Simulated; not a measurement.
Notes on MgCo₂O₄

```
Mg Co O
1.0
     0.00000    4.03736    4.03736
     4.03736    0.00000    4.03736
     4.03736    4.03736    0.00000
Mg Co O
2 4 8
Direct
  0.00000 0.00000 0.00000
  0.25000 0.25000 0.25000
  0.62500 0.62500 0.62500
  0.12500 0.62500 0.62500
  0.62500 0.62500 0.12500
  0.62500 0.12500 0.62500
  0.38550 0.38550 0.38550
  0.40650 0.86450 0.86450
  0.38550 0.38550 0.84350
  0.86450 0.40650 0.86450
  0.84350 0.38550 0.38550
  0.86450 0.86450 0.86450
  0.38550 0.84350 0.38550
  0.86450 0.86450 0.40650
```

Single point with PBE, with U_eff = 3.17 eV on Co d (all-electron-ortho-atomic projectors), no spin polarisation. Cutoff 420 eV, PAW datasets, 5×5×5 Γ-centred k mesh, fermi-dirac filling (width 0.0229 eV).

Task: Where is the largest force?

Result: The largest is on O10 (and as large on other atoms): 1.25 eV/Å, components (0.72, -0.72, 0.72). It makes 180° with the line to a nearest neighbour, Mg1 at 1.90 Å, pointing away from it.

Task: Give the Bader charges.

Result: Bader charges in e: Mg +1.72, Co +1.39, O -1.13. In the mean Mg gives up most and O takes most.

Task: Which orbitals make up the band edges?

Result: Within 0.7 eV of the edges, the states project mainly on Co d (61 %) and O p (38 %) below the gap and on Co d (65 %) and O p (29 %) above it.

Task: What is the band gap?

Result: The gap is 2.25 eV, direct at the points sampled.

Origin: a known structure type with other elements, at an estimated volume, so it need not be a known compound. Caveats: no spin polarisation, so a magnetic state may lie lower.

Timing: the run behind this (14 atoms in its input) took 2.1 min of wall time on one thread (processor not recorded). The program was a development build.
